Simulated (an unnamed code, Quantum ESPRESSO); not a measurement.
# graphene, 2 layers, AB stacking: response to a perpendicular field, part 2 of 6

How does graphene, 2 layers, AB stacking respond to a gate-like field without added charge?

Quantum ESPRESSO 7.5; plane-wave DFT, PBEsol, GBRV ultrasoft pseudopotentials; geometry and cross-check by the unnamed code with PAW datasets.

So far: The structure; Relaxation with the unnamed code.

## 3. Self-consistent run: no field

The zero-field run is the reference. tefield and dipfield are on already, so that all runs share k-points and boundary.

Level of this step: plane-wave DFT, PBEsol, GBRV ultrasoft pseudopotentials (Quantum ESPRESSO 7.5).

File f0.in:

```
&control
  prefix = 'f0'
  outdir = './out'
  pseudo_dir = './pseudo'
  calculation = 'scf'
  tprnfor = .true.
  tefield = .true.
  dipfield = .true.
/
&system
  ibrav = 0
  nat = 4
  ntyp = 1
  ecutwfc = 40
  ecutrho = 200
  occupations = 'smearing'
  smearing = 'fd'
  degauss = 0.004
  edir = 3
  emaxpos = 0.97
  eopreg = 0.04
  eamp = 0.0
/
&electrons
  conv_thr = 1e-09
  mixing_beta = 0.4
  electron_maxstep = 120
  mixing_mode = 'plain'
/
ATOMIC_SPECIES
  C   12.0110  c_pbesol_v1.2.uspp.F.UPF
CELL_PARAMETERS angstrom
  2.46560389129807 0.00000000000000 0.00000000000000
  -1.23280194564904 2.13527560553390 0.00000000000000
  0.00000000000000 0.00000000000000 20.30000000000000
ATOMIC_POSITIONS crystal
  C   0.666666666667 0.333333333333 0.416520818039
  C   0.333333333333 0.666666666667 0.416481622718
  C   -0.000000000000 -0.000000000000 0.583518377697
  C   0.666666666667 0.333333333333 0.583479181545
K_POINTS automatic
  12 12 1 0 0 0
```

The run is started by

```console
OMP_NUM_THREADS=1 mpirun -n 2 pw.x -nk 2 -in f0.in > f0.out
```

The program printed:

```text
Program PWSCF v.7.5 starts
[citation notice left out]

     Parallel version (MPI & OpenMP), running on       2 processor cores
     Number of MPI processes:                 2
     Threads/MPI process:                     1

     MPI processes distributed on     1 nodes
[...]
Current dimensions of program PWSCF are:
     Max number of different atomic species (ntypx) = 10
     Max number of k-points (npk) =  40000
     Max angular momentum in pseudopotentials (lmaxx) =  4
     Presently no symmetry can be used with electric field

     K-points division:     npool     =       2
     Subspace diagonalization in iterative solution of the eigenvalue problem:
     a serial algorithm will be used

     G-vector sticks info
     --------------------
     sticks:   dense  smooth     PW     G-vecs:    dense   smooth      PW
     Sum         301     241     85                34565    24767    5493

     Using Slab Decomposition

     bravais-lattice index     =            0
     lattice parameter (alat)  =       4.6593  a.u.
     unit-cell volume          =     721.2235 (a.u.)^3
     number of atoms/cell      =            4
     number of atomic types    =            1
     number of electrons       =        16.00
     number of Kohn-Sham states=           12
     kinetic-energy cutoff     =      40.0000  Ry
     charge density cutoff     =     200.0000  Ry
     scf convergence threshold =      1.0E-09
     mixing beta               =       0.4000
     number of iterations used =            8  plain     mixing
     Exchange-correlation= SLA  PW   PSX  PSC
                           (   1   4  10   8   0   0   0)

     celldm(1)=   4.659316  celldm(2)=   0.000000  celldm(3)=   0.000000
     celldm(4)=   0.000000  celldm(5)=   0.000000  celldm(6)=   0.000000

     crystal axes: (cart. coord. in units of alat)
               a(1) = (   1.000000   0.000000   0.000000 )
               a(2) = (  -0.500000   0.866025   0.000000 )
               a(3) = (   0.000000   0.000000   8.233277 )

     reciprocal axes: (cart. coord. in units 2 pi/alat)
               b(1) = (  1.000000  0.577350 -0.000000 )
               b(2) = (  0.000000  1.154701  0.000000 )
               b(3) = (  0.000000 -0.000000  0.121458 )

     PseudoPot. # 1 for C  read from file:
     ./pseudo/c_pbesol_v1.2.uspp.F.UPF
     Pseudo is Ultrasoft + core correction, Zval =  4.0
     Generated by new atomic code, or converted to UPF format
     Using radial grid of  721 points,  4 beta functions with:
                l(1) =   0
                l(2) =   0
                l(3) =   1
                l(4) =   1
     Q(r) pseudized with  8 coefficients,  rinner =    1.100   1.100   1.100

     atomic species   valence    mass     pseudopotential
     C                 4.00    12.01100     C ( 1.00)

     No symmetry found

   Cartesian axes

     site n.     atom                  positions (alat units)
         1        C      tau(   1) = (   0.5000000   0.2886751   3.4293313  )
         2        C      tau(   2) = (  -0.0000000   0.5773503   3.4290086  )
         3        C      tau(   3) = (   0.0000000   0.0000000   4.8042685  )
         4        C      tau(   4) = (   0.5000000   0.2886751   4.8039458  )

     number of k points=    74  Fermi-Dirac smearing, width (Ry)=  0.0040
                       cart. coord. in units 2pi/alat
        k(    1) = (   0.0000000   0.0000000   0.0000000), wk =   0.0138889
        k(    2) = (   0.0000000   0.0962250   0.0000000), wk =   0.0277778
        k(    3) = (   0.0000000   0.1924501   0.0000000), wk =   0.0277778
        k(    4) = (   0.0000000   0.2886751   0.0000000), wk =   0.0277778
        k(    5) = (   0.0000000   0.3849002   0.0000000), wk =   0.0277778
        k(    6) = (   0.0000000   0.4811252   0.0000000), wk =   0.0277778
        k(    7) = (   0.0000000  -0.5773503   0.0000000), wk =   0.0138889
        k(    8) = (   0.0833333   0.0481125   0.0000000), wk =   0.0277778
        k(    9) = (   0.0833333   0.1443376   0.0000000), wk =   0.0277778
        k(   10) = (   0.0833333   0.2405626   0.0000000), wk =   0.0277778
[...]
k(   74) = (  -0.5000000  -0.8660254   0.0000000), wk =   0.0138889

     Dense  grid:    34565 G-vectors     FFT dimensions: (  24,  24, 180)

     Smooth grid:    24767 G-vectors     FFT dimensions: (  20,  20, 160)

     Initial potential from superposition of free atoms

     starting charge      15.9998, renormalised to      16.0000

     negative rho (up, down):  3.888E-04 0.000E+00

     Adding external electric field

     Computed dipole along edir(3) :
        Dipole               -0.0000 Ry au,         -0.0000 Debye
        Dipole field         -0.0000 Ry au,

        Potential amp.        0.0000 Ry
        Total length         36.8270 bohr

     Starting wfcs are   16 randomized atomic wfcs

     Self-consistent Calculation

     iteration #  1     ecut=    40.00 Ry     beta= 0.40
     Davidson diagonalization with overlap
     ethr =  1.00E-02,  avg # of iterations =  2.8

     negative rho (up, down):  1.720E-04 0.000E+00

     Adding external electric field

     Computed dipole along edir(3) :
        Dipole               -0.0000 Ry au,         -0.0001 Debye
        Dipole field         -0.0000 Ry au,

        Potential amp.        0.0000 Ry
        Total length         36.8270 bohr

     total energy              =     -45.91678993 Ry
     estimated scf accuracy    <       0.37253738 Ry

     iteration #  2     ecut=    40.00 Ry     beta= 0.40
[...]
negative rho (up, down):  1.022E-04 0.000E+00

[...]
Dipole                0.0001 Ry au,          0.0003 Debye
[...]
total energy              =     -45.88526322 Ry
     estimated scf accuracy    <       0.07921342 Ry

     iteration #  3     ecut=    40.00 Ry     beta= 0.40
[...]
negative rho (up, down):  6.117E-05 0.000E+00

[...]
Dipole               -0.0008 Ry au,         -0.0021 Debye
[...]
total energy              =     -45.89884724 Ry
     estimated scf accuracy    <       0.00184063 Ry

     iteration #  4     ecut=    40.00 Ry     beta= 0.40
[...]
c_bands:  1 eigenvalues not converged
     c_bands:  1 eigenvalues not converged
[...]
negative rho (up, down):  8.239E-05 0.000E+00

[...]
Dipole                0.0033 Ry au,          0.0083 Debye
[...]
total energy              =     -45.89889213 Ry
     estimated scf accuracy    <       0.00082535 Ry

     iteration #  5     ecut=    40.00 Ry     beta= 0.40
[...]
negative rho (up, down):  9.740E-05 0.000E+00

[...]
Dipole               -0.0004 Ry au,         -0.0009 Debye
[...]
total energy              =     -45.89905300 Ry
     estimated scf accuracy    <       0.00011719 Ry

     iteration #  6     ecut=    40.00 Ry     beta= 0.40
[...]
negative rho (up, down):  1.110E-04 0.000E+00

[...]
Dipole               -0.0000 Ry au,         -0.0000 Debye
[...]
total energy              =     -45.89904742 Ry
     estimated scf accuracy    <       0.00002319 Ry

     iteration #  7     ecut=    40.00 Ry     beta= 0.40
[...]
negative rho (up, down):  1.218E-04 0.000E+00

[...]
Dipole                0.0000 Ry au,          0.0000 Debye
[...]
total energy              =     -45.89905260 Ry
     estimated scf accuracy    <       0.00000128 Ry

     iteration #  8     ecut=    40.00 Ry     beta= 0.40
[...]
negative rho (up, down):  1.282E-04 0.000E+00

[...]
Dipole                0.0000 Ry au,          0.0000 Debye
[...]
total energy              =     -45.89905286 Ry
     estimated scf accuracy    <       0.00000008 Ry

     iteration #  9     ecut=    40.00 Ry     beta= 0.40
[...]
negative rho (up, down):  1.321E-04 0.000E+00

[...]
Dipole               -0.0000 Ry au,         -0.0000 Debye
[...]
total energy              =     -45.89905286 Ry
     estimated scf accuracy    <       0.00000003 Ry

     iteration # 10     ecut=    40.00 Ry     beta= 0.40
[...]
negative rho (up, down):  1.383E-04 0.000E+00

[...]
Dipole                0.0000 Ry au,          0.0000 Debye
[...]
End of self-consistent calculation

          k = 0.0000 0.0000 0.0000 (  3113 PWs)   bands (ev):

   -20.1560 -20.0131  -8.7306  -7.7810  -3.6114  -3.6114  -3.6031  -3.6031
     2.8601   3.2874   3.7398   4.9411

          k = 0.0000 0.0962 0.0000 (  3100 PWs)   bands (ev):

   -19.9912 -19.8498  -8.5313  -7.5880  -4.2658  -4.2504  -3.9553  -3.9424
     3.0808   3.5112   3.9654   5.1650

          k = 0.0000 0.1925 0.0000 (  3090 PWs)   bands (ev):

   -19.4985 -19.3614  -7.9385  -7.0145  -5.9121  -5.8819  -4.7564  -4.7380
     3.7424   4.1814   4.6425   5.8358

          k = 0.0000 0.2887 0.0000 (  3086 PWs)   bands (ev):

   -18.6836 -18.5536  -8.0210  -7.9744  -6.9687  -6.0817  -5.6429  -5.6208
     4.8406   5.2830   5.7691   6.4636

          k = 0.0000 0.3849 0.0000 (  3082 PWs)   bands (ev):

   -17.5582 -17.4380 -10.2355 -10.1725  -6.3803  -6.3561  -5.6658  -4.8466
     4.0653   4.5083   6.3537   6.8331

          k = 0.0000 0.4811 0.0000 (  3100 PWs)   bands (ev):

   -16.1511 -16.0440 -12.3484 -12.2712  -6.8554  -6.8303  -4.1673  -3.5019
     1.8998   2.3928   6.7398   6.9180

[...]
the Fermi energy is    -0.6271 ev

!    total energy              =     -45.89905287 Ry
     estimated scf accuracy    <          2.4E-10 Ry
     smearing contrib. (-TS)   =      -0.00015802 Ry
     internal energy E=F+TS    =     -45.89889485 Ry

     The total energy is F=E-TS. E is the sum of the following terms:
     one-electron contribution =    -549.14042436 Ry
     hartree contribution      =     277.98618948 Ry
     xc contribution           =     -14.40702945 Ry
     ewald contribution        =     239.66236948 Ry
     electric field correction =       0.00000000 Ry

     convergence has been achieved in  10 iterations

     negative rho (up, down):  1.383E-04 0.000E+00

     Forces acting on atoms (cartesian axes, Ry/au):

     atom    1 type  1   force =    -0.00000003    0.00000001   -0.00062656
     atom    2 type  1   force =    -0.00000005   -0.00000003   -0.00052743
     atom    3 type  1   force =     0.00000006    0.00000001    0.00052746
     atom    4 type  1   force =     0.00000002    0.00000001    0.00062653

     Total force =     0.001158     Total SCF correction =     0.000011

[...]
=------------------------------------------------------------------------------=
   JOB DONE.
=------------------------------------------------------------------------------=
[key lines of the parts left out:]
Dipole field          0.0000 Ry au,
```

This step gave:

* free energy: -624.4884 eV
* energy at zero smearing: -624.4874 eV
* Fermi energy: -0.6271 eV
* dipole along the normal: 0 e·Å
* valence top, on the run's zero: -0.6272 eV
* conduction bottom, on the run's zero: -0.6272 eV
* gap by band count: 4.39e-7 eV

By band count these two levels touch or overlap: there is no gap, and they are no band edges.

The run needed 10 iterations to bring the estimated error under 1e-09 Ry; the largest force on any atom, held or free, is 0.02 eV/Å.

## 4. Potential by pp.x

The vacuum level is read from the electrostatic potential (plot_num = 11), averaged over planes.

File f0.pot.in:

```
&inputpp
  prefix = 'f0'
  outdir = './out'
  filplot = 'f0.pot.dat'
  plot_num = 11
/
```

The run is started by

```console
OMP_NUM_THREADS=1 mpirun -n 2 pp.x -in f0.pot.in > f0.pot.out
```

Read from the output:

| Property | Result |
| --- | --- |
| work function of the upper face | 4.364 eV |
| slope of the potential above | 2.23e-6 eV/Å |
| upper vacuum line continued to the top atoms, over the Fermi level | 4.364 eV |
| work function of the lower face | 4.364 eV |
| slope of the potential below | -5.07e-6 eV/Å |
| lower vacuum line continued to the bottom atoms, over the Fermi level | 4.364 eV |

The vacuum is flat to 0.1 meV/Å, so its level is well defined. Inside the slab the curve depends on the local part of the pseudopotentials; only the vacuum level has a meaning of its own.

(Continued in part 3 of 6.)

[Logs are printed without paths, hosts, clocks, repeated set-up lines and the standing remarks that a program may print on its own settings, such as how far it seeks lower states.]

[Hosts, paths, dates, database ids (printed as entryN), source tags and the programs' standing remarks are cut or masked in the printed files.]

[Maps of the electrostatic potential energy from the unnamed code leave out the sawtooth potential of an applied field or a dipole correction, so their vacuum need not be flat; planar profiles and work functions include it.]
